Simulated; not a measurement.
**Al₃Te₂: from a trial structure to a relaxed crystal**

Method: DFT PBE, scalar-relativistic, plane waves, PAW. Cutoff 420 eV, Γ-centred k mesh, Gaussian smearing, no spin polarisation in the final step.

The start puts Al₃Te₂ on the anti-A-type sesquioxide structure type (P-3m1, No. 164), with Te in place of La, Al in place of O, at a guessed volume.

```
CELL_PARAMETERS angstrom
4.31740 0.00000 0.00000
-2.15870 3.73898 0.00000
0.00000 0.00000 6.71717
ATOMIC_POSITIONS crystal
Al 0.00000 0.00000 0.00000
Al 0.33333 0.66667 0.64500
Al 0.66667 0.33333 0.35500
Te 0.33333 0.66667 0.24500
Te 0.66667 0.33333 0.75500
```

Cell and atoms relax at zero pressure; the relaxation can't lower the symmetry of the start. After a coarse first stage the cell is made exact in the group found at 0.06 Å.

Energies over the elements count from the elements' standard structures at the same level, with no empirical corrections.

(1) What does it relax into?

(2) What are its volume, energy, density and gap?

## Answers

(1) It keeps P-3m1 (No. 164), but not the shape of the type it started on. Conventional cell: a = 5.027 Å, c = 5.959 Å. Al on Wyckoff site a (1 atom of the primitive cell) is coordinated by 6 Al at 3.22 Å and 6 Te at 3.27 Å; around Al on Wyckoff site d (2 atoms of the primitive cell) lie 5 Te at 2.89–3.07 Å and 3 Al at 3.22 Å; around Te lie 5 Al at 2.89–3.07 Å and 3 Al at 3.27 Å.

Space group P-3m1 (No. 164). a = 5.027 Å, b = 5.027 Å, c = 5.959 Å, α = 90.00°, β = 90.00°, γ = 120.00°
```
atom site symmetry x y z
  Al    1a      -3m.  0.0000  0.0000  0.0000
  Al    2d       3m.  0.3333  0.6667  0.7675
  Te    2d       3m.  0.3333  0.6667  0.2519
```

(2) The volume per atom is 26.08 Å³, the density is 4.28 g/cm³ and the energy over the elements is 0.13 eV/atom. The gap on the 12×12×6 mesh is 0 eV (a metal).

The final run used a 12×12×6 mesh on its 5-atom cell and 0.10 eV smearing. The k mesh leaves about 4 meV/atom of noise in metals. Spin–orbit coupling is left out. Symmetry constrained the relaxation, so the result can be a saddle point.

Cost: 3 runs of about 2.7 core-minutes in all, on Arm Neoverse V1 (shared hosts).